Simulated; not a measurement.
Elements on the sites of an ideal rock salt lattice, at a guessed lattice constant:

```
CELL_PARAMETERS angstrom
-4.35940 -4.35940 0.00000
0.00000 4.35940 4.35940
-4.35940 4.35940 -4.35940
ATOMIC_POSITIONS crystal
N 0.16667 0.33333 0.83333
N 0.66667 0.33333 0.83333
N 0.50000 0.50000 0.50000
N 0.00000 0.50000 0.50000
N 0.33333 0.66667 0.16667
N 0.83333 0.66667 0.16667
N 0.16667 0.83333 0.83333
N 0.66667 0.83333 0.83333
N 0.50000 0.00000 0.50000
N 0.00000 0.00000 0.50000
N 0.33333 0.16667 0.16667
N 0.83333 0.16667 0.16667
Mo 0.50000 0.00000 0.00000
Mo 0.16667 0.33333 0.33333
Mo 0.00000 0.50000 0.00000
Mo 0.83333 0.66667 0.66667
Mo 0.33333 0.66667 0.66667
Mo 0.66667 0.83333 0.33333
W 0.00000 0.00000 0.00000
W 0.83333 0.16667 0.66667
W 0.33333 0.16667 0.66667
W 0.66667 0.33333 0.33333
W 0.50000 0.50000 0.00000
W 0.16667 0.83333 0.33333
```

Cell and atoms were relaxed without symmetry on coarser meshes and computed once more. Level of theory: DFT PBE, scalar-relativistic, plane waves, PAW.

Settings: cutoff 420 eV, Γ-centred mesh 6×7×5 on the computed 24-atom cell, Gaussian smearing of 0.10 eV; no spin polarisation.

The relaxation ran on 3×3×2 (shifted) k points with a smearing of 0.1 eV, from sites shaken by 0.02 Å.

**Question.** What does the relaxation give?

**Answer.** A volume of 10.19 Å³/atom and no gap on the mesh. It lies 0.13 eV/atom below the elements' standard states (static lattices, no corrections for gases). The atoms leave their sites by 0.28 Å (root mean square) and 0.38 Å at most, and the cell stretches by up to 8.2 % at fixed volume.

```yaml
crystal:
  lattice:
    - [-4.73890, -4.63046, 0.02677]
    - [0.21937, 4.38432, 4.22634]
    - [-4.14436, 4.06269, -4.12408]
  atoms:
    - { symbol: N, position: [0.10167, 0.31032, 0.82366] }
    - { symbol: N, position: [0.64478, 0.34249, 0.82994] }
    - { symbol: N, position: [0.54799, 0.50207, 0.50249] }
    - { symbol: N, position: [0.01445, 0.48338, 0.49416] }
    - { symbol: N, position: [0.31337, 0.67869, 0.16470] }
    - { symbol: N, position: [0.77051, 0.64646, 0.15731] }
    - { symbol: N, position: [0.21731, 0.84450, 0.83645] }
    - { symbol: N, position: [0.68475, 0.81943, 0.83023] }
    - { symbol: N, position: [0.43778, 0.98623, 0.49080] }
    - { symbol: N, position: [0.98239, 0.01282, 0.49957] }
    - { symbol: N, position: [0.35015, 0.15258, 0.16252] }
    - { symbol: N, position: [0.88290, 0.17206, 0.16969] }
    - { symbol: Mo, position: [0.56316, 0.02668, 0.01149] }
    - { symbol: Mo, position: [0.22978, 0.36147, 0.34460] }
    - { symbol: Mo, position: [0.98645, 0.52360, 0.01191] }
    - { symbol: Mo, position: [0.89598, 0.69388, 0.67813] }
    - { symbol: Mo, position: [0.34950, 0.64677, 0.66397] }
    - { symbol: Mo, position: [0.65149, 0.85517, 0.34685] }
    - { symbol: W, position: [0.01513, 0.98054, 0.99726] }
    - { symbol: W, position: [0.77728, 0.14720, 0.65897] }
    - { symbol: W, position: [0.31726, 0.18851, 0.67982] }
    - { symbol: W, position: [0.68383, 0.31371, 0.32882] }
    - { symbol: W, position: [0.44419, 0.48070, 0.99281] }
    - { symbol: W, position: [0.11102, 0.81359, 0.32582] }
```

The final mesh leaves forces up to 0.18 eV/Å and stresses up to 0.7 GPa: the relaxation ran on a coarser mesh, so the cell's shape, its bonds and its energy belong partly to that mesh.

Spin-orbit coupling is left out, which matters for the bands of heavy elements.

Cost: 2 runs of about 36 core-minutes in all (earlier runs that led there not counted), on AMD EPYC 7R43 (Zen 3) (shared hosts).